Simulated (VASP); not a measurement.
# Si: an input that fails (band gap with a hybrid functional)

Si, Fd-3m (no. 227), 2 atoms in the cell.

INCAR.step1:
```
SYSTEM = Si
PREC     = Accurate       ! precision mode
ENCUT    = 450            ! plane-wave cutoff, eV
EDIFF    = 1E-5           ! SCF threshold, eV
ISMEAR   = 0              ! smearing method
SIGMA    = 0.02           ! smearing width, eV
LREAL    = .FALSE.        ! projectors in reciprocal space
LASPH    = .TRUE.         ! aspherical terms in the spheres
GGA_COMPAT= .FALSE.      
ALGO     = Normal         ! electronic algorithm
NELM     = 150            ! most SCF steps
ISIF     = 2              ! what is computed and relaxed
LWAVE    = .TRUE.         ! write WAVECAR
LCHARG   = .FALSE.        ! write CHGCAR
GGA      = PE             ! functional
NBANDS   = 11             ! bands
KPAR     = 4             
```

INCAR.step2, as INCAR.step1 but for:
```
- EDIFF = 1E-5
- LWAVE = .TRUE.
+ EDIFF = 1E-6
+ LWAVE = .FALSE.
+ ISTART = 0
+ LHFCALC = .TRUE.
+ HFSCREEN = 0.2
+ PRECFOCK = Fast
+ ICHARG = 11
```

KPOINTS:
```
k-points
0
Gamma
  6 6 6
```

KPOINTS_OPT:
```
path GXWKGLUWLK,UX
6
line-mode
reciprocal
 0.0000000000  0.0000000000  0.0000000000  G
 0.5000000000  0.0000000000  0.5000000000  X

 0.5000000000  0.0000000000  0.5000000000  X
 0.5000000000  0.2500000000  0.7500000000  W

 0.5000000000  0.2500000000  0.7500000000  W
 0.3750000000  0.3750000000  0.7500000000  K

 0.3750000000  0.3750000000  0.7500000000  K
 0.0000000000  0.0000000000  0.0000000000  G

 0.0000000000  0.0000000000  0.0000000000  G
 0.5000000000  0.5000000000  0.5000000000  L

 0.5000000000  0.5000000000  0.5000000000  L
 0.6250000000  0.2500000000  0.6250000000  U

 0.6250000000  0.2500000000  0.6250000000  U
 0.5000000000  0.2500000000  0.7500000000  W

 0.5000000000  0.2500000000  0.7500000000  W
 0.5000000000  0.5000000000  0.5000000000  L

 0.5000000000  0.5000000000  0.5000000000  L
 0.3750000000  0.3750000000  0.7500000000  K

 0.6250000000  0.2500000000  0.6250000000  U
 0.5000000000  0.0000000000  0.5000000000  X
```

POSCAR:
```
Si
1.0
    0.0000000000      2.7218511865      2.7218511865
    2.7218511865      0.0000000000      2.7218511865
    2.7218511865      2.7218511865      0.0000000000
Si
2
Direct
    0.5000000000      0.5000000000      0.5000000000
    0.7500000000      0.7500000000      0.7500000000
```

Commands (each step's output is kept before the next begins):
```
cat potpaw_PBE.64/Si/POTCAR > POTCAR
cp INCAR.step1 INCAR
mpirun -np 4 vasp_std > vasp.out
cp INCAR.step2 INCAR
mpirun -np 4 vasp_std > vasp.out
```

VASP stops with:
```
Calculations where the Fock exchange is evaluated cannot be run with ICHARG>10. This includes hybrid-functional calculations, Hartree-Fock calculations, etc. Mind: To restart such a calculation, you need to provide the WAVECAR file. ---->  I REFUSE TO CONTINUE WITH THIS SICK JOB ... BYE!!! <----
```

Cause: fixed density with a hybrid.

The VASP run behind this (2 atoms in its input) lasted 5.9 s of wall time on 4 MPI ranks of Intel Xeon Platinum 8259CL (Skylake/Cascade Lake). The host was shared, so the time is rough.
